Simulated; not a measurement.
Relaxing lithium (omega (AlB2-type))

Computed with DFT, revPBE, plane waves (420 eV) with PAW, scalar-relativistic. The PAW files were generated under PBE, with cores re-solved for the functional.

k-point mesh 7×7×10, Fermi-Dirac smearing 0.1 eV, no spin polarisation. Cell and atoms relax.

Starting structure:

```
Li
1.0
     4.96121    0.00000    0.00000
    -2.48060    4.29653    0.00000
     0.00000    0.00000    3.04122
Li
3
Direct
  0.00000 0.00000 0.00000
  0.33333 0.66667 0.50000
  0.66667 0.33333 0.50000
```

Question: What cell does the relaxation end in?

Answer: P6/mmm with a = 5.000 Å, c = 2.934 Å (c/a = 0.587); 21.17 Å³ per atom against 21.61 at the start (-2.0 %).

Question: How much energy does the relaxation gain?

Answer: 2.6 meV per atom.

Path of the relaxation (the plane waves are chosen anew near the end, which can shift the energy a little):

| step | E − E(final) (meV/atom) | V (Å³/atom) | P (GPa) | max force (eV/Å) |
| --- | --- | --- | --- | --- |
| 0 | 2.64 | 21.609 | -0.21 | 0.000 |
| 1 | 0.83 | 21.399 | -0.11 | 0.000 |
| 2 | 0.04 | 21.111 | 0.03 | 0.000 |
| 3 | -0.01 | 21.174 | 0.00 | 0.000 |
| 4 | 0.00 | 21.174 | 0.00 | 0.000 |

Run time: the revPBE relaxation behind this (3 atoms in its input) took 4.1 s on 2 threads (processor not recorded). The program was a development build.
